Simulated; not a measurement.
What DFT gives for CrCoS₂

```
CELL_PARAMETERS angstrom
1.71406 2.96884 0.00000
-1.71406 2.96884 0.00000
-1.71406 0.98961 6.17493
ATOMIC_POSITIONS crystal
S 0.26000 0.48000 0.78000
Cr 0.86000 0.28000 0.58000
S 0.13000 0.74000 0.39000
Co 0.00000 0.00000 0.00000
```

The numbers come from plane-wave PAW DFT: PBE, non-collinear spin, 420 eV, 6×6×6 Γ-centred k points, fermi-dirac occupations (width 0.0107 eV). Nothing was relaxed.

Magnetic state (reached from a saved solution, and it need not be the lowest): Cr2 along (-0.33, 0.02, 0.94), Co4 along (0.34, -0.02, -0.94).

Forces: The largest is on S3: 3.96 eV/Å, components (0.00, 0.00, -3.96). It makes 121° with the line to a nearest neighbour, Cr2 at 2.30 Å.
At the Fermi level: It is a metal, with about 2.6 states/eV a cell as the mean within 0.25 eV of the Fermi level, mostly Co d (52 %) and Cr d (33 %).
Moments: Cr2 1.02, Co4 1.64 μB of spin moment in Bader basins; net size 0.70 μB a cell.
Stress: The pressure is -4.8 GPa (compression positive), so with the atoms held at these fractions the cell would first shrink; the forces are large, so a full relaxation may end otherwise. The principal stresses -10.9, -10.9, 7.5 GPa differ, so its shape would change too.

Origin: a known structure type with other elements, at an estimated volume, so it need not be a known compound. Caveats: semilocal functionals often miss the gap of such magnets; the k mesh is coarse if the cell is a metal; atoms or cell far from equilibrium.

Time and hardware: the run behind this (4 atoms in its input) needed 2.6 min of wall time on 2 threads (processor not recorded). The program was a development build.
